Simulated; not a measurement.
These are results of DFT PBE, scalar-relativistic, plane waves, PAW, not measurements. Each cell gets a short relaxation within its symmetry: 420 eV, a coarse mesh through Γ, smearing of 0.2 eV, at most 16 steps to 0.08 eV/Å and 0.8 GPa. No spin polarisation. Energies are free energies per atom, good to about 0.1 eV/atom between metallic cells, end volumes are rough, and groups of ends are read at 0.1 Å.

Two trial cells of Zr2BeMo3, not yet relaxed:

A.

```
Zr Be Mo
1.0
     2.25419   -2.32923    0.00000
     2.25419    2.32923    0.00000
     0.00000    0.00000    9.23084
Zr Be Mo
2 1 3
Cartesian
  2.2542 0.0000 2.1887
  2.2542 0.0000 7.0421
  2.2542 0.0000 4.6154
  0.0000 0.0000 3.0962
  0.0000 0.0000 6.1346
  2.2542 0.0000 0.0000
```

B.

```
Zr Be Mo
1.0
     4.39449    0.00000    0.00000
    -2.19725    3.80574    0.00000
     0.00000    0.00000    6.94001
Zr Be Mo
2 1 3
Direct
  0.33333 0.66667 0.00000
  0.66667 0.33333 0.00000
  0.00000 0.00000 0.00000
  0.65183 0.00000 0.50000
  0.00000 0.65183 0.50000
  0.34817 0.34817 0.50000
```

**Question.** Which is lower as given, and which after relaxing?

**Answer.** As given, B is lower by 0.53 eV/atom. Relaxed, B is lower by 0.17 eV/atom, so the order holds. A goes from Cmmm at 16.2 Å³/atom to P4/mmm at 18.3 Å³/atom and gains 1.29 eV/atom. B goes from P-62m at 19.3 Å³/atom to P-62m at 17.0 Å³/atom and gains 0.93 eV/atom. The closest pair in A goes from Zr–Mo at 2.19 Å to Mo–Mo at 2.33 Å. The closest pair in B goes from Mo–Mo at 2.48 Å to Mo–Mo at 2.67 Å. At the end: counting all near atoms (those within 1.25 times the shortest distance at each site; a plus sign parts nearer from farther groups; a slash parts the counts of unlike sites), A has Zr 1+9, Be 8+6, Mo 5/2+4 and B has Zr 12, Be 12, Mo 12. The lowest end among all the guesses of this search lies 0.23 eV/atom under the better of the two.

Time and hardware: of two of the runs behind this (PBE cell relaxation; inputs of 6 atoms), the shorter took 47 s of wall time and the longer 60 s, on one thread of Arm Neoverse V1. Launch command: `dft run input.yaml --threads 1 --pin off --max-ram 2560MiB --backend cpu --events-out ev --progress --plain --runs-dir out`. The hosts were shared, and the program was a development build.
